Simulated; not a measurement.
An input (plane waves, PAW) for YHg in the CsCl-type structure that has something wrong with it:

```yaml
crystal:
  lattice:
    - [3.7282588104, 0.0, 0.0]
    - [0.0, 3.7282588104, 0.0]
    - [0.0, 0.0, 3.7282588104]
  atoms:
    - { symbol: Xx, position: [0.0, 0.0, 0.0] }
    - { symbol: Hg, position: [0.5, 0.5, 0.5] }
basis:
  ecutwfc: 420
  ecutrho_ratio: 4
kpoints:
  mp_grid: { grid: [10, 10, 10] }
hamiltonian:
  xc: pbe
scf:
  occupations: { method: gaussian, width: 0.05 }
  max_iter: 50
output:
  forces: true
  stress: true
```

Launched as:
```sh
dft run input.yaml --threads 2 --pin off --max-ram 2662MiB --backend cpu --events-out ev --progress --plain --runs-dir out
```

Task: What is wrong with it?

Result: An unknown element. Against the sound input: crystal.atoms[0].symbol: "Y" → "Xx" (the cap on iterations is only a precaution).

What the program printed:

```
Error: YAML parse error: error: line 7 column 17: `Xx` is not an element symbol (H … Og, case-exact)
```

The input was refused before any iteration. Cost: 0.02 s on 2 threads of Arm Neoverse V1, on a shared host, peak memory 0.02 GiB. The run before the change (PBE, 420 eV, 10×10×10 mesh) gave:

```tsv
run	P (GPa)	gap on the mesh (eV)	cell moment (μB)	largest force component (eV/Å)
sound	0.0	metal	–	0.000
```

The start was a prototype's sites filled with these elements; the Crystallography Open Database holds the compound in this structure.
